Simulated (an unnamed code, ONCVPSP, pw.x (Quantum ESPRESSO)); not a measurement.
**From atom to crystal: ONCV potential for nitrogen (N)**

N (Z = 7), optimised norm-conserving Vanderbilt (ONCV), made with ONCVPSP 4.0.1 (PBE, scalar-relativistic). Core [He], reference 2s2 2p2.5 (charge +0.5). Waves: 2s: rc 0.90 bohr, ncon 3, nbas 6, qcut 8.1 1/bohr, local; 2p: rc 2.45 bohr, ncon 4, nbas 8, qcut 4.6 1/bohr, 2 projectors, debl 2 Ha. Local part: the s channel. Core correction: Teter function, fcfact 2.75, rcfact 1.65.

Atomic tests: cutoffs needed: 28 Ha and 56 Ha (the cutoffs (Ha) at which the residual kinetic energy of the hardest occupied pseudo-wave falls to 1 and 0.1 mHa per electron); ghost test: no bound ghost flagged; no localised positive-energy state flagged; largest excitation error: +1072 meV (all-electron minus pseudo) for 2s2 2p1, out of 4 test configurations.

Crystal test: bcc N in pw.x 7.5, no spin, 18³ k-points, Fermi–Dirac smearing 0.01 Ry, cutoffs 130/520 Ry. The lattice is a test structure that the element need not adopt, and mesh and smearing are coarse. Spin polarisation is left out.

pw.x input:

```
&control
  calculation='scf', prefix='x', pseudo_dir='./', outdir='./tmp', tstress=.true., disk_io='none'
/
&system
  ibrav=0, nat=1, ntyp=1, ecutwfc=130, ecutrho=520, nbnd=9,
  occupations='smearing', smearing='fd', degauss=0.01
/
&electrons
  conv_thr=1e-09, mixing_beta=0.4, electron_maxstep=70
/
ATOMIC_SPECIES
N 1.0 N.UPF
CELL_PARAMETERS angstrom
  -1.21908154 1.21908154 1.21908154
  1.21908154 -1.21908154 1.21908154
  1.21908154 1.21908154 -1.21908154
ATOMIC_POSITIONS crystal
N 0.0000 0.0000 0.0000
K_POINTS automatic
18 18 18 0 0 0
```

```bash
pw.x < N.scf.in > N.scf.out
```

Task: How does the run end?

Result: It converges; the pressure is 3.89 GPa against -0.09 GPa from all-electron LAPW. The largest radius (2.45 bohr) exceeds half the bond length (2.00 bohr), so the spheres overlap, which is one possible source of error among others. This is a poor potential for the solid. The log shows:

```
     using ibrav=0 with symmetry is DISCOURAGED, use correct ibrav instead
     lattice parameter (alat)  =       3.9902  a.u.
     unit-cell volume          =      48.9052 (a.u.)^3
     number of electrons       =         5.00
     number of Kohn-Sham states=            9
     kinetic-energy cutoff     =     130.0000  Ry
     charge density cutoff     =     520.0000  Ry
     scf convergence threshold =      1.0E-09
     Exchange-correlation= PBE
     number of k points=   195  Fermi-Dirac smearing, width (Ry)=  0.0100
     iteration #  1     ecut=   130.00 Ry     beta= 0.40
     total energy              =     -19.41087646 Ry
     estimated scf accuracy    <       0.02617763 Ry
     iteration #  2     ecut=   130.00 Ry     beta= 0.40
     total energy              =     -19.40849179 Ry
     estimated scf accuracy    <       0.00613604 Ry
     iteration #  3     ecut=   130.00 Ry     beta= 0.40
     total energy              =     -19.40913365 Ry
     estimated scf accuracy    <       0.00000642 Ry
     iteration #  4     ecut=   130.00 Ry     beta= 0.40
     total energy              =     -19.40913682 Ry
     estimated scf accuracy    <       0.00000068 Ry
     iteration #  5     ecut=   130.00 Ry     beta= 0.40
     total energy              =     -19.40913690 Ry
     estimated scf accuracy    <          8.1E-09 Ry
     iteration #  6     ecut=   130.00 Ry     beta= 0.40
     the Fermi energy is     9.1781 ev
!    total energy              =     -19.40913691 Ry
     estimated scf accuracy    <          9.2E-11 Ry
     smearing contrib. (-TS)   =      -0.00259216 Ry
     The total energy is F=E-TS. E is the sum of the following terms:
     one-electron contribution =       4.29248150 Ry
     hartree contribution      =       1.18124674 Ry
     xc contribution           =      -5.13385587 Ry
     ewald contribution        =     -19.74641711 Ry
     convergence has been achieved in   6 iterations
          total   stress  (Ry/bohr**3)                   (kbar)     P=       38.87
     Message from routine punch:
     Nothing written, as per user request (disk_io='none')
```

Cost: one of the runs behind this, made with ONCVPSP, took 5.7 s (wall time) on one thread of Intel Xeon at 2.6 GHz. The command was `oncvpsp.x < N.dat > N.out`. The machine was shared with other jobs, which can slow a run.
